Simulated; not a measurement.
# Structure optimisation: gold, omega (AlB2-type)

Theory: DFT, PBE, plane waves (420 eV) with PAW, scalar-relativistic.

k-point mesh 8×8×11, Fermi-Dirac smearing 0.1 eV, no spin polarisation. Cell and atoms relax.

Starting structure:

```
Au
1.0
     4.57611    0.00000    0.00000
    -2.28805    3.96302    0.00000
     0.00000    0.00000    2.80515
Au
3
Direct
  0.00000 0.00000 0.00000
  0.33333 0.66667 0.50000
  0.66667 0.33333 0.50000
```

Question: The pressure at the start is 13.5 GPa. By how much does the volume change?

Answer: From 16.96 to 18.36 Å³ per atom, 8.3 %. The final cell has a = 4.740 Å, c = 2.832 Å (c/a = 0.597).

Question: How much energy does the relaxation gain?

Answer: 58.2 meV per atom.

Path of the relaxation (the plane waves are chosen anew near the end, which can shift the energy a little):

```csv
step,E − E(final) (meV/atom),V (Å³/atom),P (GPa),max force (eV/Å)
0,58.22,16.957,13.49,0.000
1,17.92,19.272,-5.53,0.000
2,1.37,18.537,-1.20,0.000
3,0.46,18.334,0.21,0.000
4,0.42,18.357,0.05,0.000
5,0.42,18.364,0.00,0.000
6,0.00,18.364,-0.02,0.000
```

The PBE relaxation behind this (3 atoms in its input) took 36 s of wall time on one thread of Intel Xeon Platinum 8259CL (Skylake/Cascade Lake). The command was `dft run input.yaml --threads 1 --pin off --max-ram 3584MiB --backend cpu --events-out ev --progress --plain --runs-dir out`. The host was shared, and the program was a development build.
